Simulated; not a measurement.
A trial structure of In₂S₃ was built thus: 4-, 6-connected net, the two elements on its two kinds of vertex (P6/mmm, No. 191). Lengths were set from tabulated atomic sizes, so they are only a guess.

```
In S
1.0
     6.57622    0.00000    0.00000
    -3.28811    5.69518    0.00000
     0.00000    0.00000    3.43148
In S
2 3
Cartesian
  0.0000 3.7968 1.7157
  3.2881 1.8984 1.7157
  1.6441 2.8476 0.0000
  -1.6441 2.8476 0.0000
  3.2881 0.0000 0.0000
```

Method: DFT PBE, scalar-relativistic, plane waves, PAW. Cutoff 420 eV, Gaussian smearing, Γ-centred meshes. Cell and atoms relax first on a coarse mesh and then on a finer one. In between, the cell is made exact in the group found at 0.06 Å. In metals the finer mesh still leaves noise of several meV/atom or more. The steps can't lower the symmetry of their start. No spin polarisation.

A guess keeps its type if space group and coordination stay and the shape of the cell changes little (axis ratios within about 15 %, angles within 6°); the volume may change.

Question: Will the relaxed cell still be of the starting type?

Answer: It keeps its type. The symmetry stays P6/mmm (No. 191). The volume per atom grows by 16.7 %, from 25.7 to 30.0 Å³. The shortest distance goes from 2.56 Å (In–S) to 2.69 Å (In–S). The ratio c/a of the conventional cell changes by a factor of 0.97. Counting neighbours within 15 % of an atom's shortest distance, the start has In 6, S 4 and the end In 6, S 4.

Energies over the elements count from the elements' standard structures at the same level, with no fitted energy shifts.

Question: At what energy does it end?

Answer: −0.19 eV/atom. A negative formation energy is needed for stability but isn't enough: competing phases decide.

The last run used a 6×6×10 mesh (in the run's order of axes) for its 5-atom cell and Gaussian smearing of 0.10 eV. The cell is a metal run without spin; a magnetic state may lie lower. The reference form of S is held partly by dispersion forces, which this level lacks. A structure relaxed within its symmetry needn't be a true minimum.

Wall time of the runs with 5 atoms in the input, where recorded: PBE single point, 2.9 s; PBE cell relaxation (2 runs), 15 to 42 s each. They ran on one thread of AMD EPYC 7R43 (Zen 3). Launch command: `dft run input.yaml --threads 1 --pin off --max-ram 2048MiB --backend cpu --events-out ev --progress --plain --runs-dir out`. This isn't a like-for-like benchmark. The hosts were shared, and the program was a development build.
